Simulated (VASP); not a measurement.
**HfS2: single point with PBE+D3(BJ)**

Slab: HfS2, a slab with vacuum.

```
Hf S
1.0
     3.78359    0.00000    0.00000
    -1.89179    3.27668    0.00000
     0.00000    0.00000   32.00000
Hf S
1 2
Direct
  0.00000 0.00000 0.50000
  0.33333 0.66667 0.55014
  0.66667 0.33333 0.44986
```

The cell was built by a generator and needn't be a form met in nature.

| Item | Value |
| --- | --- |
| Program | VASP 6.6.1 |
| Task | single point |
| Functional | PBE |
| Dispersion | D3(BJ) |
| Potentials or basis | VASP PAW PBE potentials, release 64 (Hf_pv, S) |
| Cutoff | 520 eV |
| k mesh | 6 × 6 × 1 |
| Occupations | gaussian, width 0.1 eV |
| Spin | no spin polarisation |

```json
{
  "Largest force": "2.169 eV/Å",
  "Band gap on the k mesh": "1.11 eV, indirect (least direct gap 1.97 eV)",
  "Dispersion energy per atom": "-0.200 eV",
  "Ionisation potential of the upper face": "6.51 eV"
}
```

Forces on the atoms (eV/Å):
```
Hf   0.000  0.000  0.000
S    0.000  0.000 -2.169
S    0.000  0.000  2.169
```

Levels at points of the mesh, in eV from the valence-band top:
| k point | band 8 | band 9 | band 10 | band 11 | band 12 | band 13 | band 14 | band 15 |
| --- | --- | --- | --- | --- | --- | --- | --- | --- |
| (0.00, 0.00, 0.00) | -1.93 | -0.82 | 0.00 | 0.00 | 1.98 | 1.98 | 2.28 | 4.59 |
| (0.50, 0.00, 0.00) | -2.02 | -1.90 | -1.23 | -0.86 | 1.11 | 3.59 | 3.72 | 5.14 |

Run time: 81 s on 1 thread of Intel(R) Xeon(R) Platinum 8488C (Sapphire Rapids), on a shared host, peak memory 0.45 GiB.

Caveat: spin-orbit coupling is left out, which moves the levels of the heavy elements.
